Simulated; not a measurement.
Level of theory: DFT PBE, scalar-relativistic, plane waves, PAW. All cells share a 420 eV cutoff and Γ-centred k meshes spaced at most about 0.3 Å⁻¹ (2π included). No spin polarisation.

All energies are static (0 K, no zero-point motion).

Two forms of Al2Ga3Sb5 were relaxed alike.

A.

```
CELL_PARAMETERS angstrom
2.19916 1.26968 17.94649
-2.19916 1.26968 17.94649
0.00000 -2.53937 17.94649
ATOMIC_POSITIONS crystal
Al 0.00009 0.00009 0.00009
Al 0.20006 0.20006 0.20006
Ga 0.40008 0.40008 0.40008
Ga 0.79991 0.79991 0.79991
Ga 0.59997 0.59997 0.59997
Sb 0.35001 0.35001 0.35001
Sb 0.75000 0.75000 0.75000
Sb 0.14994 0.14994 0.14994
Sb 0.54996 0.54996 0.54996
Sb 0.94998 0.94998 0.94998
```

B.

```
CELL_PARAMETERS angstrom
-2.19912 2.19912 15.54231
2.19912 -2.19912 15.54231
2.19912 2.19912 -15.54231
ATOMIC_POSITIONS crystal
Al 0.85005 0.35005 0.50000
Al 0.64995 0.14995 0.50000
Ga 0.25000 0.75000 0.50000
Ga 0.45017 0.95017 0.50000
Ga 0.04983 0.54983 0.50000
Sb 0.70001 0.70001 0.00000
Sb 0.29999 0.29999 0.00000
Sb 0.90012 0.90012 0.00000
Sb 0.50000 0.50000 0.00000
Sb 0.09988 0.09988 0.00000
```

Problem. Which placement of the atoms is lower in energy, and by how much?

Solution. They are level within the accuracy (under 1 meV/atom apart). The two share one framework of sites and differ in which element sits where. A has Al and Ga ordered on zinc blende sites, space group R3m (No. 160), 30.1 Å³/atom and a gap of 0.10 eV on its mesh; B has Al and Ga ordered on zinc blende sites, space group I-4m2 (No. 119), 30.1 Å³/atom and a gap of 0.24 eV. Counting Sb atoms around Al and Ga (those within 1.25 times the shortest such distance or 1.15 times the sum of covalent radii, 1.27 where that leaves under three), A and B both have Al 4, Ga 4. In A, Al on its first site is surrounded by 4 Sb at 2.69–2.70 Å; around Ga on its first site lie 4 Sb at 2.69–2.70 Å; Sb on its first site has 3 Al at 2.69 Å and 1 Ga at 2.70 Å; 7 more sites not described. In B, Al is surrounded by 4 Sb at 2.69 Å; around Ga on a site of symmetry -4m2 lie 4 Sb at 2.69 Å; Sb on a site of symmetry 2mm has 2 Ga at 2.69 Å and 2 Al at 2.69 Å; 3 more sites not described. Both come from invented guesses. Shaken at random and relaxed again, A came back. Shaken at random and relaxed again, B came back.

These runs have no spin–orbit coupling, which can matter for Sb. Kohn–Sham gaps at this level usually fall short of measured ones. The missing spin–orbit coupling can work the other way here.
